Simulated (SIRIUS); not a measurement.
ZrO:

```
CELL_PARAMETERS angstrom
1.82664 -2.91885 0.00000
1.82664 2.91885 0.00000
0.00000 0.00000 2.61994
ATOMIC_POSITIONS crystal
Zr 0.00000 0.00000 0.00000
O 0.50000 0.50000 0.00000
```

The cell was built by a generator and needn't be a form met in nature.

Base run:

```yaml
Program: SIRIUS 7.10.0
Functional: LDA
Potentials_or_basis: PseudoDojo 0.4.1 PBE standard (scalar relativistic)
Cutoff: 1152 eV
Density_cutoff: 4606 eV
k_mesh: 6 × 6 × 7
Occupations: fermi-dirac, width 0.05 eV
Spin: no spin polarisation
```

Its results: band gap on the k mesh none (metal or under the smearing width); pressure 57.3 GPa.

Question: After a change of settings the same cell gave: band gap on the k mesh none (metal or under the smearing width); pressure 26.5 GPa. Which change was it?
A. functional from LDA to HLE16; libxc names from ["XC_LDA_X", "XC_LDA_C_PW"] to ["XC_GGA_XC_HLE16"]
B. functional from LDA to BLYP; libxc names from ["XC_LDA_X", "XC_LDA_C_PW"] to ["XC_GGA_X_B88", "XC_GGA_C_LYP"]
C. functional from LDA to PW91; libxc names from ["XC_LDA_X", "XC_LDA_C_PW"] to ["XC_GGA_X_PW91", "XC_GGA_C_PW91"]
D. functional from LDA to PBEsol; libxc names from ["XC_LDA_X", "XC_LDA_C_PW"] to ["XC_GGA_X_PBE_SOL", "XC_GGA_C_PBE_SOL"]

Answer: A.

Caveats: the potentials were made for another functional, which shifts forces and pressure; the pressure on the cell as given is tens of GPa (some runs); the potentials were made for a functional far from this one (some runs).

Timing: 11 timed runs behind this (inputs of 2 atoms) took 51 to 58 s of wall time each (median 52 s), on one thread of Arm Neoverse V1. Among them: LDA single point, 51 s; PW91 single point, 52 s; PBEsol single point, 52 s; PBE single point, 52 s; BLYP single point, 52 s; HLE16 single point, 58 s. Each time covers all that its run computed. The hosts were shared, so the times are rough.
